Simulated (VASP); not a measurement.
# Si: deformation potentials

Si, Fd-3m (no. 227), 2 atoms in the cell. PBEsol, deformation potentials by finite strains; PAW potentials Si (PBE set).

Variation: hydrostatic, xx deformation; Step (strain; for the hydrostatic kind the relative change of volume): 0.01; Strains: hydrostatic, xx.

## Input

INCAR.step1:
```
PREC = Accurate
ENCUT = 320
EDIFF = 1E-8
LREAL = False
LASPH = True
LWAVE = False
LCHARG = False
ALGO = Normal
NELM = 100
ISMEAR = 0
SIGMA = 0.01
EFERMI = MIDGAP
GGA = PS
IBRION = 2
ISIF = 3
NSW = 60
EDIFFG = -0.001
```

INCAR.step2, as INCAR.step1 but for:
```
- IBRION = 2
- ISIF = 3
- NSW = 60
- EDIFFG = -0.001
+ ISYM = 0
+ NBANDS = 12
```

INCAR.step3, as INCAR.step2 but for:
```
- ISYM = 0
+ ICORELEVEL = 1
```

INCAR.step5, as INCAR.step3 but for:
```
- ICORELEVEL = 1
- NBANDS = 12
+ IBRION = 2
+ ISIF = 2
+ NSW = 40
+ EDIFFG = -0.001
```

KPOINTS.step1:
```
k-points
0
Gamma
  10 10 10
```

KPOINTS.step3:
```
k-points
0
Gamma
  7 7 7
```

KPOINTS_OPT:
```
Gamma, valence top, conduction bottom
5
Reciprocal
 0.0000000000  0.0000000000  0.0000000000 1
 0.0000000000  0.0000000000  0.0000000000 1
 0.4000000000  0.4000000000  0.0000000000 1
 0.0000000000  0.4000000000  0.4000000000 1
 0.4000000000  0.0000000000  0.4000000000 1
```

POSCAR.step1:
```
Si
1.0
    0.0000000000      2.7218511865      2.7218511865
    2.7218511865      0.0000000000      2.7218511865
    2.7218511865      2.7218511865      0.0000000000
Si
2
Direct
    0.5000000000      0.5000000000      0.5000000000
    0.7500000000      0.7500000000      0.7500000000
```

POSCAR.step2:
```
Si
 1.0000000000000000
    -0.0000000000000000    2.7170653879499715    2.7170653879499715
     2.7170653879499715   -0.0000000000000000    2.7170653879499715
     2.7170653879499715    2.7170653879499715   -0.0000000000000000
 Si
   2
Direct
  0.5000000000000000  0.5000000000000000  0.5000000000000000
  0.7499999999999999  0.7499999999999999  0.7499999999999999
```

POSCAR.step3:
```
Si
 1.0000000000000000
    -0.0000000000000000    2.7080235813731410    2.7080235813731410
     2.7080235813731410   -0.0000000000000000    2.7080235813731410
     2.7080235813731410    2.7080235813731410   -0.0000000000000000
 Si
   2
Direct
  0.5000000000000000  0.5000000000000000  0.4999999999999999
  0.7500000000000000  0.7500000000000000  0.7499999999999997
```

POSCAR.step4:
```
Si
 1.0000000000000000
    -0.0000000000000000    2.7261373841701766    2.7261373841701766
     2.7261373841701766   -0.0000000000000000    2.7261373841701766
     2.7261373841701766    2.7261373841701766   -0.0000000000000000
 Si
   2
Direct
  0.5000000000000000  0.5000000000000000  0.5000000000000000
  0.7499999999999999  0.7499999999999999  0.7499999999999999
```

POSCAR.step5:
```
Si
 1.0000000000000000
     0.0000000000000000    2.7170653879499715    2.7170653879499715
     2.6898947340704717    0.0000000000000000    2.7170653879499715
     2.6898947340704717    2.7170653879499715    0.0000000000000000
 Si
   2
Direct
  0.5000000000000001  0.4999999999999999  0.4999999999999999
  0.7499999999999999  0.7499999999999999  0.7499999999999999
```

POSCAR.step6:
```
Si
   1.00000000000000
     0.0000000000000000    2.7170653879499715    2.7170653879499715
     2.6898947340704717    0.0000000000000000    2.7170653879499715
     2.6898947340704717    2.7170653879499715    0.0000000000000000
  Si
     2
Direct
     0.5000000000000000    0.5000000000000000    0.5000000000000000
     0.7500000000000000    0.7500000000000000    0.7500000000000000
```

POSCAR.step7:
```
Si
 1.0000000000000000
     0.0000000000000000    2.7170653879499715    2.7170653879499715
     2.7442360418294713    0.0000000000000000    2.7170653879499715
     2.7442360418294713    2.7170653879499715    0.0000000000000000
 Si
   2
Direct
  0.5000000000000000  0.5000000000000000  0.5000000000000000
  0.7499999999999999  0.7499999999999999  0.7499999999999999
```

POSCAR.step8:
```
Si
   1.00000000000000
     0.0000000000000000    2.7170653879499715    2.7170653879499715
     2.7442360418294713    0.0000000000000000    2.7170653879499715
     2.7442360418294713    2.7170653879499715    0.0000000000000000
  Si
     2
Direct
     0.5000000000000000    0.5000000000000000    0.5000000000000000
     0.7500000000000000    0.7500000000000000    0.7500000000000000
```

Commands (each step's output is kept before the next begins):
```
cat potpaw_PBE.64/Si/POTCAR > POTCAR
cp INCAR.step1 INCAR
cp KPOINTS.step1 KPOINTS
cp POSCAR.step1 POSCAR
mpirun -np 2 vasp_std > vasp.out
cp CONTCAR POSCAR
cp INCAR.step2 INCAR
cp POSCAR.step2 POSCAR
mpirun -np 2 vasp_std > vasp.out
cp INCAR.step3 INCAR
cp KPOINTS.step3 KPOINTS
cp POSCAR.step3 POSCAR
mpirun -np 2 vasp_std > vasp.out
cp POSCAR.step4 POSCAR
mpirun -np 2 vasp_std > vasp.out
cp INCAR.step5 INCAR
cp POSCAR.step5 POSCAR
mpirun -np 2 vasp_std > vasp.out
cp INCAR.step3 INCAR
cp POSCAR.step6 POSCAR
mpirun -np 2 vasp_std > vasp.out
cp INCAR.step5 INCAR
cp POSCAR.step7 POSCAR
mpirun -np 2 vasp_std > vasp.out
cp INCAR.step3 INCAR
cp POSCAR.step8 POSCAR
mpirun -np 2 vasp_std > vasp.out
```

## Result

- Gap deformation potential per relative change of volume (eV): 1.72
- The same for the direct gap at Gamma per relative change of volume (eV): -0.40
- Gap deformation potential per strain xx, mean over the states that are equal without strain (eV): 1.71

Shift of the valence top, mean over its states that are equal at rest, against the deepest core levels (eV):

| k point | per relative change of volume | per strain xx |
|---|---|---|
| 0.000 0.000 0.000 | 3.80 | 3.80 |

Shift of the conduction bottom, mean over its states that are equal at rest, against the deepest core levels (eV):

| k point | per relative change of volume | per strain xx |
|---|---|---|
| 0.400 0.400 0.000 | 5.51 | 2.50 |
| 0.000 0.400 0.400 | 5.51 | 11.50 |
| 0.400 0.000 0.400 | 5.51 | 2.50 |

Limits: Shifts of single edges take the deepest core levels as the reference, which a strain moves a little too; edges are followed at points of the search mesh, which may miss the true minimum.

VASP 6.6.1 took 113 s on 2 cores (Intel Xeon Platinum 8259CL @ 2.50GHz (Skylake/Cascade Lake)), a shared host.
